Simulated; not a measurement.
**LuAg in the CsCl-type structure**

Method: r²SCAN, scalar-relativistic; no spin polarisation; PAW, 500 eV, 10×10×10 k-mesh, Gaussian smearing of 0.05 eV. The datasets are the program's generated set soft_2.

```xyz
2
Lattice="3.5365 0.0000 0.0000 0.0000 3.5365 0.0000 0.0000 0.0000 3.5365" Properties=species:S:1:pos:R:3 pbc="T T T"
Lu    0.0000    0.0000    0.0000
Ag    1.7683    1.7683    1.7683
```

The start was a prototype's sites filled with these elements, not a measured cell.

The run above is the reference. The same cell was run again with other input settings; several of them aren't fit for production, so the rows show the settings' effect and aren't properties of the material.

| keys changed | outcome | ΔE (meV/atom) | P (GPa) | gap on the mesh (eV) | cell moment (μB) | largest force component (eV/Å) | SCF iterations | rough core-seconds | new warnings |
| --- | --- | --- | --- | --- | --- | --- | --- | --- | --- |
| none (reference) | converged | 0.0 | 0.0 | metal | – | 0.000 | – | – | – |
| scf.eigensolver.kind: "davidson"; basis.precision: "f64"; basis.ecutwfc: 500 → "200 eV" | converged | 9484.8 | 0.1 | metal | – | 0.000 | 9 | 5 | cutoff below recommended |
| hamiltonian.pseudopotentials: {"kind": "nc"} | converged | – | -23.5 | metal | – | 0.000 | 12 | 15 | cutoff below recommended |
| scf.mixing.preconditioner: "resta" | converged | 0.0 | 0.0 | metal | – | 0.000 | 8 | 13 | – |
| scf.mixing.algorithm: "anderson"; scf.mixing.beta: 0.1; scf.eigensolver.kind: "davidson"; basis.precision: "f64"; scf.mixing.preconditioner: "resta" | converged | 0.0 | 0.0 | metal | – | 0.000 | 15 | 19 | – |

These changes also left energy (to 0.1 meV/atom), pressure, gap, moment and forces as in the reference: basis.ecutrho_ratio: 4 → 6.

ΔE is the energy with the smearing extrapolated to zero. It is left out where the change alters the Hamiltonian or the spin treatment. The varied runs start from atomic densities (corrected by the program's trained start where that serves), with the default search for lower states unless a row changes it.

(1) What happens with these changes: scf.initial_density.chi_scale: 0.3; kpoints.mp_grid.grid: [10, 10, 10] → [3, 3, 3]; basis.ecutrho_ratio: 4 → 9?

(2) What happens with these changes: basis.xc_grid: 4; scf.occupations.width: 0.05 → null; scf.occupations.method: "gaussian" → "tetrahedron"?

Answers:

(1) outcome converged, ΔE (meV/atom) 254.9, P (GPa) 0.9, gap on the mesh (eV) metal, largest force component (eV/Å) 0.000, SCF iterations 12, rough core-seconds 6.

(2) outcome converged, ΔE (meV/atom) 0.6, P (GPa) 0.0, gap on the mesh (eV) metal, largest force component (eV/Å) 0.000, SCF iterations 8, rough core-seconds 13, new warnings band table not solved further; tetrahedron derivatives may miss energy slope.

Changing scf.mixing.preconditioner only steers the path to self-consistency, so the energy stays within 0.5 meV/atom.

Other pseudopotential files need their own cutoff; where it is too low, pressure and moments show the cutoff and not the files.

2 further runs (cut off, refused for memory, with changed atoms or starts, or in doubt) are left out.

Of the reference: These numbers lack spin–orbit coupling.

Hardware used for the timed runs behind this: 2 threads of Arm Neoverse V1. The hosts were shared with other jobs. The program was a development build.
